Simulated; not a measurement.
Input

```yaml
crystal:
  lattice:
    - [-2.4866989134, 2.1335638314, 1.3198802877]
    - [2.1335638314, -2.4866989134, 1.3198802877]
    - [2.8691320097, 2.8691320097, -1.9666478371]
  atoms:
    - { symbol: Ir, position: [0.9775171046, 0.0224828954, 0.0] }
    - { symbol: Ir, position: [0.7724828954, 0.2275171046, 0.5] }
hamiltonian:
  xc: pbesol
  pseudopotentials:
    kind: paw
    paw:
      Ir: "pseudopotentials/Ir.paw"
basis:
  ecutwfc: 420
  fft_grid_basis: typed
kpoints:
  mp_grid: { grid: [17, 17, 10], shift: [0, 0, 0] }
magnetization:
  spin_polarized: false
scf:
  occupations: { method: fermi_dirac, width: 0.1 }
  lower_state_search: "off"
output:
  stress: true
```

and its output:

```
Warning: 4 symmetry operations that the atoms keep within the bar at which the run's group was sought (crystal.symmetry.tolerance 1.0e-5, or twice it) were not taken beside the 4 unitary ones that the detection took (of a slab, those that keep its plane). If the more symmetric cell is meant, write the vectors of crystal.lattice to more decimals, or, with the positions in fractional coordinates, give it by lengths and angles (which lays the cell in the standard orientation, to which the deck's other Cartesian keys then refer), with the lengths that are meant to be equal typed equal, the angles likewise, and each angle that the symmetry fixes typed at its exact value (of a frozen-density pass: in the run whose state it reads). The detection then takes those 4 too, where the atoms keep them as a group. The lattice (crystal.lattice as typed, or as saved on a frozen-density pass laid at its state's geometry) misses each of them by more than the tolerance, the farthest off changing a squared length by the fraction 2.4e-5. The run does not impose them: its cell is that one, or, where this deck is also told that its lattice was moved onto its group, that cell laid onto the operations that were taken. If the cell is strained on purpose, what lies past the tolerance is rightly left out.
Warning: the record states the generating functional pbe (its physics header spells it `PBE`), which answers neither for hamiltonian.xc's functional nor for the pbesol family's — results may be inconsistent (PPs are generated against a specific XC)
Engine: dft, aarch64-unknown-linux-gnu
Pseudopotentials: kind: paw
Pseudopotential: Ir, paw, valence charge 17, recommended cutoff 420 eV (normal) 
Functional definition: PBEsol
  exchange = pbesol_x
  correlation = pbesol_c
Crystal: 2 atoms, lattice volume = 31.784 Å³
Basis set: ecut = 420 eV, 631 PW (Γ)
Bands: 21, of which v1, the nominal top of the filled ones, is band 17 counted from 1 (16 counted from 0)
Symmetry: 4 space group operations
Space group: C2/c (ITA 15), of the structure as read, at distance tolerance 3.2e-5 Å
k-points: 774 of 2890
Non-local potential: Ir, projectors of the file, l = 0: 3, l = 1: 2, l = 2: 2, l = 3: 1
PAW form: soft (Blöchl's): semilocal exchange-correlation on the pseudo side does not see the compensation charge
PAW frozen core: Ir, regenerated for the run's functional, and the local potential with it (the file was generated under x = pbe(κ = 0.804, μ = 0.2195149727645171), c = pbe(β = 0.06672455060314922))
PAW one-centre angular grid: Ir, 590 points (default); XC on 64 Gauss nodes
Initial density: superposition of atomic densities (neutral atoms: chi_scale 0, normalization atom), corrected by the library's trained network
Initial wavefunctions: pseudopotential atomic-orbital guess
Functional: x = pbesol(κ = 0.804, μ = 0.12345679012345678), c = pbesol(β = 0.046)
SCF iter   1: F=—  HF=-23597.075651 eV  |F-HF|=—  |Δ(HF+E_count)|=         —  Δρ=1.22e-2  dr2=1.78e-2  ethr=1.77e-3  ⟨swp⟩=4.4  Hψ=61697  notcnv=0
SCF iter   2: F=—  HF=-23597.074837 eV  |F-HF|=—  |Δ(HF+E_count)|=   8.14e-4  Δρ=6.69e-3  dr2=5.27e-3  ethr=5.23e-5  ⟨swp⟩=1.5  Hψ=25854  notcnv=0
SCF iter   3: F=—  HF=-23597.074442 eV  |F-HF|=—  |Δ(HF+E_count)|=   3.94e-4  Δρ=6.24e-4  dr2=7.28e-5  ethr=1.55e-5  ⟨swp⟩=2.1  Hψ=22069  notcnv=0
SCF iter   4: F=—  HF=-23597.074436 eV  |F-HF|=—  |Δ(HF+E_count)|=   6.52e-6  Δρ=9.48e-5  dr2=2.61e-6  ethr=2.14e-7  ⟨swp⟩=2.2  Hψ=23533  notcnv=0
SCF iter   5: F=—  HF=-23597.074436 eV  |F-HF|=—  |Δ(HF+E_count)|=   2.85e-7  Δρ=2.62e-5  dr2=1.71e-7  ethr=7.67e-9  ⟨swp⟩=2.1  Hψ=22312  notcnv=0
SCF iter   6: F=-23597.074435 eV  HF=-23597.074435 eV  |F-HF|=2.41e-9  |Δ(HF+E_count)|=   3.11e-8  Δρ=5.56e-6  dr2=8.88e-9  ethr=2.94e-10  ⟨swp⟩=4.0  Hψ=53105  notcnv=0
SCF 1 converged in 6 iterations: F = -23597.074435 eV  dr2 = 8.88e-9
SCF converged after 6 iterations
Free energy (F): -23597.074435 eV
Harris-Foulkes:  -23597.074435 eV  (|F-HF|=2.41e-9)
Internal energy: -23597.005859 eV  (E = F + TS)
E sigma→0 (E₀):  -23597.040147 eV
Entropy (-TS):   -0.068576 eV (-34.288 meV/atom)
Fermi energy:    21.816793 eV
--- Per-component energies (eV) ---
  E_band       = -277.451631
  E_kinetic    = 1242.390648
  E_local      = -2512.785860  (includes V_loc(G=0)·N_el)
  E_nonlocal   = 153.118550
  E_hartree    = 952.723571
  E_xc         = -530.637585
  E_vxc        = -596.278455  (∫ρ·V_xc dr)
  E_paw        = -18177.593432  (= ΣΔE_a)
  E_vpaw       = -469.344931  (= ΣTr[D̂ρ^β])
  E_aug_tail   = 0.000120  (compensation charges beyond the density's cutoff)
  E_ewald      = -4724.752441
  E_core_change = 0.530570  (= ΣΔE_core)
  E_smearing   = -0.068576  (= −TS)
  E_closure    = -0.000000  (closes the sum)
  Σ components = -23597.074435   (vs F -23597.074435, Δ=0.00e0)
--- Stress (GPa, compression-positive) ---
      -11.444832      -1.089404      -0.107452
       -1.089404     -11.444832      -0.107452
       -0.107452      -0.107452     -11.897889
  P = ⅓ Tr σ = -11.5959 GPa (-115.959 kbar)
```

The PBEsol equation of state behind this (2 atoms in its input) took 9.8 s of wall time on 2 threads (processor not recorded). The program was a development build.
